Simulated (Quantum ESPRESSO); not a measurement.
## HfO2 (Fm-3m): zone-centre phonons

Which modes does HfO2 (Fm-3m) have at the zone centre?

Method: DFT PBEsol, scalar-relativistic, plane waves, PseudoDojo norm-conserving pseudopotentials, in Quantum ESPRESSO 7.5.

This is a report of a sequence of runs, with most program output left out.

## 1. Starting point

It takes space group Fm-3m (No. 225, cubic). The conventional cell has a = 5.115 Å, b = 5.115 Å, c = 5.115 Å, α = 90.00°, β = 90.00°, γ = 90.00°. Nearest to Hf lie 8 O at 2.21 Å. Nearest to O lie 4 Hf at 2.21 Å. Farther neighbours and most contacts between anions are not listed.

As a file:

```cif
data_structure
_symmetry_space_group_name_H-M 'Fm-3m'
_symmetry_Int_Tables_number 225
_cell_length_a 5.1150
_cell_length_b 5.1150
_cell_length_c 5.1150
_cell_angle_alpha 90.000
_cell_angle_beta 90.000
_cell_angle_gamma 90.000
_cell_volume 133.82
loop_
_atom_site_label
_atom_site_type_symbol
_atom_site_symmetry_multiplicity
_atom_site_Wyckoff_symbol
_atom_site_fract_x
_atom_site_fract_y
_atom_site_fract_z
_atom_site_occupancy
Hf1 Hf 4 a 0.00000 0.00000 0.00000 1
O1 O 8 c 0.75000 0.25000 0.75000 1
```

## 2. A probe with smearing

A cheap run with smearing and empty bands tells whether the crystal has a gap, which decides between fixed occupations and smearing later on.

File probe.in:

```
&CONTROL
  calculation = 'scf'
  prefix      = 'x'
  outdir      = './tmp'
  pseudo_dir  = './pseudo'
  tprnfor     = .true.
  tstress     = .true.
  verbosity   = 'high'
/
&SYSTEM
  ibrav       = 0
  nat         = 3
  ntyp        = 2
  ecutwfc     = 92.0
  occupations = 'smearing'
  smearing    = 'gaussian'
  degauss     = 0.01
/
&ELECTRONS
  conv_thr         = 1.0d-07
  mixing_beta      = 0.7
  electron_maxstep = 100
/
ATOMIC_SPECIES
 Hf    178.4900  Hf.upf
 O      15.9990  O.upf
CELL_PARAMETERS angstrom
    -2.557500000    0.000000000    2.557500000
     0.000000000    2.557500000    2.557500000
    -2.557500000    2.557500000    0.000000000
ATOMIC_POSITIONS crystal
 Hf     0.000000000   0.000000000   0.000000000
 O      0.750000000   0.750000000   0.750000000
 O      0.250000000   0.250000000   0.250000000
K_POINTS automatic
 6 6 6 0 0 0
```

Run with:

```sh
$ OMP_NUM_THREADS=1 mpirun -n 4 pw.x -nk 4 -in probe.in > probe.out
```

The job ended after 5.4 s (4 MPI ranks of Arm Neoverse V2, shared host).

This step gave:

```yaml
volume_per_atom: 11.15 Å³
pressure: -13.17 GPa
gap_on_the_k_mesh: 3.641 eV
```

A gap of 3.6 eV opens on this mesh, so the crystal is taken as an insulator; the start stands at -13 GPa.

## 3. Relaxing the cell and atoms

The relaxation runs at a cutoff a fifth above that of the response, since stress converges more slowly with the basis than frequencies do. Forces and stress are brought to rest with tight thresholds.

File relax.in:

```
&CONTROL
  calculation   = 'vc-relax'
  prefix        = 'x'
  outdir        = './tmp'
  pseudo_dir    = './pseudo'
  tprnfor       = .true.
  tstress       = .true.
  forc_conv_thr = 2.0d-05
  etot_conv_thr = 1.0d-07
  nstep         = 40
/
&SYSTEM
  ibrav       = 0
  nat         = 3
  ntyp        = 2
  ecutwfc     = 110
  occupations = 'fixed'
  nbnd        = 14
/
&ELECTRONS
  conv_thr         = 1.0d-11
  mixing_beta      = 0.7
  electron_maxstep = 100
/
&IONS
/
&CELL
  press_conv_thr = 0.2
/
ATOMIC_SPECIES
 Hf    178.4900  Hf.upf
 O      15.9990  O.upf
CELL_PARAMETERS angstrom
    -2.557500000    0.000000000    2.557500000
     0.000000000    2.557500000    2.557500000
    -2.557500000    2.557500000    0.000000000
ATOMIC_POSITIONS crystal
 Hf     0.000000000   0.000000000   0.000000000
 O      0.750000000   0.750000000   0.750000000
 O      0.250000000   0.250000000   0.250000000
K_POINTS automatic
 8 8 8 0 0 0
```

Run with:

```sh
$ OMP_NUM_THREADS=1 mpirun -n 4 pw.x -nk 4 -in relax.in > relax.out
```

Run time: 64 s. Hardware: 4 MPI ranks; 4.3 min of CPU time.

Relaxation path:

```
step  energy less that of the first step (eV)  largest force (eV/Å)  pressure (GPa)  volume (Å³)
   1                                   0.0000                0.0000          -13.18        33.46
   2                                  -0.0732                0.0000            3.51        31.26
   3                                  -0.0775                0.0000           -0.32        31.70
   4                                  -0.0776                0.0000           -0.01        31.66
   5                                  -0.0776                0.0000            0.00        31.66
   6                                  -0.0775                0.0000            0.00        31.66
```

```
conventional cell, symmetrised  before  after  change
                         a (Å)   5.115  5.022  -1.8 %
                         b (Å)   5.115  5.022  -1.8 %
                         c (Å)   5.115  5.022  -1.8 %
              volume (Å³/atom)   11.15  10.55  -5.4 %
```

The relaxed structure:

```
CELL_PARAMETERS angstrom
-2.51085 0.00000 2.51085
0.00000 2.51085 2.51085
-2.51085 2.51085 0.00000
ATOMIC_POSITIONS crystal
Hf 0.00000 0.00000 0.00000
O 0.75000 0.75000 0.75000
O 0.25000 0.25000 0.25000
```

The last row of the table of steps is pw.x's closing run on a basis chosen anew for the final cell, so its energy can jump.

Read from the output:

```yaml
volume_per_atom: 10.55 Å³
pressure: 0.003000 GPa
gap_on_the_k_mesh: 3.782 eV
```

The volume changes by -5.4 % from the cell with which this run began.

## 4. Ground state

The response is built on this ground state, so it is converged far tighter than an energy would need. With a gap, occupations are fixed, which also allows the response to an electric field.

File scf.in:

```
&CONTROL
  calculation = 'scf'
  prefix      = 'x'
  outdir      = './tmp'
  pseudo_dir  = './pseudo'
  tprnfor     = .true.
  tstress     = .true.
/
&SYSTEM
  ibrav       = 0
  nat         = 3
  ntyp        = 2
  ecutwfc     = 92.0
  occupations = 'fixed'
  nbnd        = 14
/
&ELECTRONS
  conv_thr         = 1.0d-12
  mixing_beta      = 0.7
  electron_maxstep = 100
/
ATOMIC_SPECIES
 Hf    178.4900  Hf.upf
 O      15.9990  O.upf
CELL_PARAMETERS angstrom
    -2.510851970    0.000000000    2.510851970
     0.000000000    2.510851970    2.510851970
    -2.510851970    2.510851970    0.000000000
ATOMIC_POSITIONS crystal
 Hf     0.000000000   0.000000000   0.000000000
 O      0.750000000   0.750000000   0.750000000
 O      0.250000000   0.250000000   0.250000000
K_POINTS automatic
 8 8 8 0 0 0
```

Run with:

```sh
$ OMP_NUM_THREADS=1 mpirun -n 4 pw.x -nk 4 -in scf.in > scf.out
```

It took 18 s on 4 MPI ranks.

Numbers from this step:

| Quantity | Value |
| --- | --- |
| pressure | -0.001 GPa |

The cell stands at -0.001 GPa, close enough for phonons.

## 5. Zone-centre response

At q = 0 one unit cell holds all displacements; symmetry groups them into irreducible representations that are solved one by one. The response to a field gives ε∞ and the Born charges, which polar modes need.

File ph.in:

```
phonons
&INPUTPH
  prefix = 'x'
  outdir = './tmp'
  fildyn = 'g.dyn'
  tr2_ph = 1.0d-18
  epsil  = .true.
/
0.000000000000 0.000000000000 0.000000000000
```

Run with:

```sh
$ OMP_NUM_THREADS=1 mpirun -n 4 ph.x -nk 4 -in ph.in > ph.out
```

Run time: 4.2 min. Hardware: 4 MPI ranks.

This step gave:

- miss of the charge sum rule: 5.00e-4 e
- largest acoustic frequency at the zone centre before the sum rule: -1.82 cm⁻¹
- highest optical zone-centre mode (no LO-TO term): 585.7 cm⁻¹
- lowest optical zone-centre mode: 236.9 cm⁻¹
- mean high-frequency dielectric constant: 5.229
- largest Born charge in size (third of the trace): 5.519 e

Born charge (rows field, columns displacement), before the sum rule (e), principal values of the symmetric part by kind of site:

```csv
atom,atoms with these values,low,middle,high,mean
Hf1,1,5.52,5.52,5.52,5.52
O2,2,-2.76,-2.76,-2.76,-2.76
```

In full for O2:

```
-2.76  0.00  0.00
 0.00 -2.76  0.00
 0.00  0.00 -2.76
```

High-frequency dielectric tensor:

```
5.23 0.00 0.00
0.00 5.23 0.00
0.00 0.00 5.23
```

The acoustic modes at Γ come out as far as 1.8 cm⁻¹ from zero, where they should vanish, a small numerical error; the Born charges miss their sum rule by 5.0e-4 e, which is good.

## 6. Zone-centre analysis

A rigid shift of the crystal must cost nothing, but grids and finite bases break this; the acoustic sum rule is imposed before the matrix is diagonalised again. With Born charges the intensities follow, and the static dielectric tensor.

File dynmat.in:

```
&INPUT
  fildyn = 'g.dyn'
  asr    = 'simple'
  fileig = 'dynmat.eig'
  lperm  = .true.
/
```

Run with:

```sh
$ dynmat.x -in dynmat.in > dynmat.out
```

Run time: 0.45 s. Hardware: 1 thread.

Numbers from this step:

```
mean static dielectric constant : 36.31
```

Unit eigenvectors of the mass-weighted matrix after the sum rule; no LO-TO term. The modes at Γ (shares of kinetic energy by element, %):

| mode | frequency (cm⁻¹) | symmetry | Hf % | O % |
| --- | --- | --- | --- | --- |
| 1 | 0.0 | acoustic | 85 | 15 |
| 2 | 0.0 | acoustic | 85 | 15 |
| 3 | 0.0 | acoustic | 85 | 15 |
| 4 | 236.9 | T1u | 15 | 85 |
| 5 | 236.9 | T1u | 15 | 85 |
| 6 | 236.9 | T1u | 15 | 85 |
| 7 | 585.7 | T2g | 0 | 100 |
| 8 | 585.7 | T2g | 0 | 100 |
| 9 | 585.7 | T2g | 0 | 100 |

Displacements in mode 4 (236.9 cm⁻¹), the largest set to 1:
```
Hf1  0.01  0.02 -0.18
O2  -0.07 -0.11  1.00
O3  -0.07 -0.11  1.00
```

Displacements in mode 9 (585.7 cm⁻¹), the largest set to 1:
```
Hf1  0.00  0.00  0.00
O2   0.00  0.00  1.00
O3   0.00  0.00 -1.00
```

Degenerate modes summed, no LO-TO term. Lines of the infrared spectrum (strongest = 100):

```
position (cm⁻¹)  lines merged  label  IR intensity, relative
            237             3    T1u                     100
            586             3    T2g                     0.0
```

Static dielectric tensor (ions relaxed, fixed cell):

```
36.31  0.00  0.00
 0.00 36.31  0.00
 0.00  0.00 36.31
```

The rule moves no optical mode by more than 0.1 cm⁻¹.

## 7. Check by a frozen phonon

The atoms are moved along one mode, by 0.015 Å at most in any Cartesian component, and the restoring forces give its frequency without the response code: a check of the response kernel of this functional.

File frozen.in:

```
&CONTROL
  calculation = 'scf'
  prefix      = 'x'
  outdir      = './tmp'
  pseudo_dir  = './pseudo'
  tprnfor     = .true.
/
&SYSTEM
  ibrav       = 0
  nat         = 3
  ntyp        = 2
  ecutwfc     = 92.0
  occupations = 'fixed'
  nbnd        = 14
/
&ELECTRONS
  conv_thr         = 1.0d-11
  mixing_beta      = 0.7
  electron_maxstep = 100
/
ATOMIC_SPECIES
 Hf    178.4900  Hf.upf
 O      15.9990  O.upf
CELL_PARAMETERS angstrom
    -2.510851970    0.000000000    2.510851970
     0.000000000    2.510851970    2.510851970
    -2.510851970    2.510851970    0.000000000
ATOMIC_POSITIONS crystal
 Hf     0.000000000   0.000000000   0.000000000
 O      0.752987034   0.752987034   0.747012966
 O      0.247012966   0.247012966   0.252987034
K_POINTS automatic
 8 8 8 0 0 0
```

Run with:

```sh
$ OMP_NUM_THREADS=1 mpirun -n 4 pw.x -nk 4 -in frozen.in > frozen.out
```

It took 47 s on 4 MPI ranks; 3.1 min of CPU time.

This step gave:

```
gap on the k-mesh              : 3.778 eV
frequency from the forces      : 586 cm⁻¹
frequency from linear response : 585.7 cm⁻¹
```

The forces give 586.0 cm⁻¹ against 585.7 cm⁻¹ from linear response after the sum rule.

## 8. Check by a frozen phonon

frozen.in, as its differences from that of step 7:

```diff
@@ -28,5 +28,5 @@
 ATOMIC_POSITIONS crystal
- Hf     0.000000000   0.000000000   0.000000000
- O      0.752987034   0.752987034   0.747012966
- O      0.247012966   0.247012966   0.252987034
+ Hf    -0.000633971  -0.000436963   0.000554170
+ O      0.753536778   0.752437290   0.746908385
+ O      0.253536778   0.252437290   0.246908385
 K_POINTS automatic
```

Elapsed: 2 min, on 4 MPI ranks; 8 min of CPU time.

Read from the output:

* gap on the k-mesh: 3.782 eV
* frequency from the forces: 237.3 cm⁻¹
* frequency from linear response: 236.9 cm⁻¹

The forces give 237.3 cm⁻¹ against 236.9 cm⁻¹ from linear response after the sum rule.

## 9. The LO-TO splitting (1 0 0)

A longitudinal polar mode sets up a macroscopic field that stiffens it; the term hangs on the direction from which q goes to zero.

File dynmat.in:

```
&INPUT
  fildyn = 'g.dyn'
  asr    = 'simple'
  fileig = 'dynmat.eig'
  q(1)   = 1.0
  q(2)   = 0.0
  q(3)   = 0.0
/
```

Run with:

```sh
$ dynmat.x -in dynmat.in > dynmat.out
```

Elapsed: 0.45 s, on 1 thread.

Numbers from this step:

- highest mode moved by the LO-TO term: 624.3 cm⁻¹

Zone-centre frequencies as printed; negative means imaginary. Modes:

```
mode  frequency (cm⁻¹)
   1                 0
   2                 0
   3                 0
   4             236.9
   5             236.9
   6             585.7
   7             585.7
   8             585.7
   9             624.3
```

The field moves one mode, from 237 to 624 cm⁻¹; the others stay.

## 10. Self-consistent run for the response, volume × 0.94

Bonds stiffen under compression, so frequencies follow the volume; the atoms are not relaxed anew.

scf.in, as its differences from that of step 4:

```diff
@@ -25,5 +25,5 @@
 CELL_PARAMETERS angstrom
-    -2.510851970    0.000000000    2.510851970
-     0.000000000    2.510851970    2.510851970
-    -2.510851970    2.510851970    0.000000000
+    -2.459595711    0.000000000    2.459595711
+     0.000000000    2.459595711    2.459595711
+    -2.459595711    2.459595711    0.000000000
 ATOMIC_POSITIONS crystal
```

Run with:

```sh
$ OMP_NUM_THREADS=1 mpirun -n 4 pw.x -nk 4 -in scf.in > scf.out
```

Elapsed: 13 s, on 4 MPI ranks; 52 s of CPU time.

Read from the output:

```yaml
volume_per_atom: 9.920 Å³
pressure: 18.92 GPa
gap_on_the_k_mesh: 3.938 eV
```

## 11. Zone-centre response, volume × 0.94

It starts from a fresh copy of the ground state of step 10.

ph.in, as its differences from that of step 5:

```diff
@@ -4,3 +4,3 @@
   outdir = './tmp'
-  fildyn = 'g.dyn'
+  fildyn = 's.dyn'
   tr2_ph = 1.0d-18
```

Run with:

```sh
$ OMP_NUM_THREADS=1 mpirun -n 4 ph.x -nk 4 -in ph.in > ph.out
```

Wall time 3.9 min (4 MPI ranks).

Read from the output:

```yaml
miss_of_the_charge_sum_rule: 4.90e-4 e
largest_acoustic_frequency_at_the_zone_centre_before_the_sum_rule: -1.45 cm⁻¹
highest_optical_zone_centre_mode_no_lo_to_term: 642.6 cm⁻¹
lowest_optical_zone_centre_mode: 299.4 cm⁻¹
mean_high_frequency_dielectric_constant: 5.205
largest_born_charge_in_size_third_of_the_trace: 5.550 e
```

Born charge (rows field, columns displacement), before the sum rule (e), principal values of the symmetric part by kind of site:

| atom | atoms with these values | low | middle | high | mean |
| --- | --- | --- | --- | --- | --- |
| Hf1 | 1 | 5.55 | 5.55 | 5.55 | 5.55 |
| O2 | 2 | -2.77 | -2.77 | -2.77 | -2.77 |

In full for O2:

```
-2.77  0.00  0.00
 0.00 -2.77  0.00
 0.00  0.00 -2.77
```

High-frequency dielectric tensor:

```
5.21 0.00 0.00
0.00 5.21 0.00
0.00 0.00 5.21
```

The highest optical mode without the LO-TO term lies at 642.6 cm⁻¹, and the lowest at 299.4 cm⁻¹.

## 12. Ground state, volume × 0.97

scf.in, as its differences from that of step 10:

```diff
@@ -25,5 +25,5 @@
 CELL_PARAMETERS angstrom
-    -2.459595711    0.000000000    2.459595711
-     0.000000000    2.459595711    2.459595711
-    -2.459595711    2.459595711    0.000000000
+    -2.485488095    0.000000000    2.485488095
+     0.000000000    2.485488095    2.485488095
+    -2.485488095    2.485488095    0.000000000
 ATOMIC_POSITIONS crystal
```

Run with:

```sh
$ OMP_NUM_THREADS=1 mpirun -n 4 pw.x -nk 4 -in scf.in > scf.out
```

Elapsed: 15 s, on 4 MPI ranks.

Read from the output:

```
volume per atom   : 10.24 Å³
pressure          : 8.717 GPa
gap on the k-mesh : 3.859 eV
```

## 13. Linear response at Γ, volume × 0.97

It starts from a fresh copy of the ground state of step 12.

ph.in is that of step 11.

Run with:

```sh
$ OMP_NUM_THREADS=1 mpirun -n 4 ph.x -nk 4 -in ph.in > ph.out
```

Elapsed: 4.1 min, on 4 MPI ranks.

This step gave:

```yaml
largest_acoustic_frequency_at_the_zone_centre_before_the_sum_rule: -2.21 cm⁻¹
highest_optical_zone_centre_mode_no_lo_to_term: 613.3 cm⁻¹
lowest_optical_zone_centre_mode: 268.1 cm⁻¹
mean_high_frequency_dielectric_constant: 5.214
largest_born_charge_in_size_third_of_the_trace: 5.533 e
```

Born charge (rows field, columns displacement), before the sum rule (e), principal values of the symmetric part by kind of site:

```csv
atom,atoms with these values,low,middle,high,mean
Hf1,1,5.53,5.53,5.53,5.53
O2,2,-2.77,-2.77,-2.77,-2.77
```

In full for O2:

```
-2.77  0.00  0.00
 0.00 -2.77  0.00
 0.00  0.00 -2.77
```

The highest optical mode without the LO-TO term lies at 613.3 cm⁻¹, -29.3 from the run before, and the lowest at 268.1 cm⁻¹.

(Continued in part 2 of 2.)

[Host names and launcher messages were left out of these logs when they were recorded.]

[Logs are printed without paths, hosts, clocks, repeated set-up lines and the standing remarks that a program may print on its own settings, such as how far it seeks lower states.]

[Hosts, paths, dates, database ids (printed as entryN), source tags and the programs' standing remarks are cut or masked in the printed files.]
